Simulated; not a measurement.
A free-standing 1T monolayer of SrCl₂, relaxed with r2SCAN. In-plane lattice: a = 4.432 Å, b = 4.432 Å, γ = 120.0°; thickness between the outer nuclei 2.79 Å. Sr is surrounded by 6 Cl at 2.91 Å; Cl is surrounded by 3 Sr at 2.91 Å.

```cif
data_structure
_symmetry_space_group_name_H-M 'P 1'
_symmetry_Int_Tables_number 1
_cell_length_a 4.4316
_cell_length_b 4.4316
_cell_length_c 30.6434
_cell_angle_alpha 90.000
_cell_angle_beta 90.000
_cell_angle_gamma 120.000
_cell_volume 521.17
loop_
_atom_site_label
_atom_site_type_symbol
_atom_site_fract_x
_atom_site_fract_y
_atom_site_fract_z
_atom_site_occupancy
Sr1 Sr 0.00000 0.00000 0.29370 1
Cl1 Cl 0.33333 0.66667 0.33915 1
Cl2 Cl 0.66667 0.33333 0.24826 1
```
Periodic in the plane only; c spans the vacuum.

3 runs of a plane-wave code on this cell differ in the functional (and in the settings that go with it). Levels are in eV from each run's valence top; v1 is the last filled band, c1 the first empty one.

Run A, mean stress 0.0 N/m (compression positive):
```
point     v5     v3     v1    c1    c2    c3
    Γ  -1.00  -0.18  -0.10  6.61  7.56  7.56
    M  -0.90  -0.55  -0.24  6.80  8.24  9.06
    K  -1.01  -0.40  -0.35  7.67  7.90  7.90
```

Run B, mean stress -0.1 N/m (compression positive):
```
point     v5     v3     v1    c1     c2     c3
    Γ  -1.06  -0.18  -0.10  8.31   9.47   9.62
    M  -0.97  -0.58  -0.26  8.74  10.23  10.83
    K  -1.08  -0.42  -0.38  9.66   9.90   9.90
```

Run C, mean stress +0.2 N/m (compression positive):
```
point     v5     v3     v1    c1    c2    c3
    Γ  -0.99  -0.17  -0.10  5.80  6.92  6.92
    M  -0.88  -0.53  -0.24  6.20  7.54  8.32
    K  -0.99  -0.39  -0.35  6.99  7.27  7.27
```

Problem. Match the runs to PBE, r2SCAN, r2SCAN0.

Solution. A is r2SCAN, B is r2SCAN0, C is PBE. In order of the gap: PBE 5.80, r2SCAN 6.61, r2SCAN0 8.31 eV.

Values at 0 K without nuclear motion; spin polarisation is off, and the phase may be a hypothetical one.

The stress of a hybrid is loosely converged in these runs.

The meshes of the hybrids are coarse, so their gaps aren't converged to the digits shown.

Wall times with 3 atoms in the input: PBE band structure, 5.3 s on 2 threads; r2SCAN single point, 10 s on 2 threads; PBE relaxation, 22 s on one NVIDIA H100 GPU, with 2 threads; r2SCAN relaxation, 26 s on one NVIDIA H100 GPU, with 2 threads; r2SCAN0 single point, 65 s on one NVIDIA H100 GPU, with 2 threads. They ran on 2 threads of AMD EPYC 7R13 (Zen 3), plus one NVIDIA H100 GPU for 3 of the runs. Each time covers all that its run computed. The hosts were shared, so the times are rough. The program was a development build.
